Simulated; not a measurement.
**MgTe: relaxed-ion elastic tensor**

Theory: DFT PBE, scalar-relativistic, plane waves, PAW. Cutoff 420 eV, 12×12×12 k-points (Γ-centred), fixed occupations. No spin polarisation.

Equilibrium structure at this level:
```
Mg Te
1.0
    -2.11238    2.11238    2.98726
     2.11238   -2.11238    2.98726
     2.11238    2.11238   -2.98726
Mg Te
1 1
Direct
  0.50000 0.50000 0.00000
  0.00000 0.00000 0.00000
```

The structure comes from a generated guess, relaxed at this level; another structure or a mixture of phases may lie lower. Spin–orbit coupling is left out, which matters for heavy elements.

(1) Give the relaxed-ion elastic constants (GPa, Voigt order xx yy zz yz xz xy, on the Cartesian axes of the cell above).

(2) Is the crystal stable against homogeneous strain?

(3) And the moduli of a polycrystal (Hill averages)?

Results:

(1)
C11 = 86.8, C12 = 27.0, C13 = 24.9, C22 = 86.8, C23 = 24.9, C33 = 88.9, C44 = 29.9, C55 = 29.9, C66 = 32.0 GPa; the others vanish.

(2) Yes: the least eigenvalue of the tensor is 29.9 GPa.

(3) B = 46 GPa, G = 31 GPa, E = 75 GPa, ν = 0.23.

The PBE elastic-constant run behind this (2 atoms in its input) needed 87 s of wall time on one thread of Arm Neoverse V2, with a peak memory of 0.63 GiB. The command was `dft run input.yaml --threads 1 --pin off --max-ram 2560MiB --backend cpu --events-out ev --progress --plain --runs-dir out`. The host was shared with other jobs. The program was a development build.
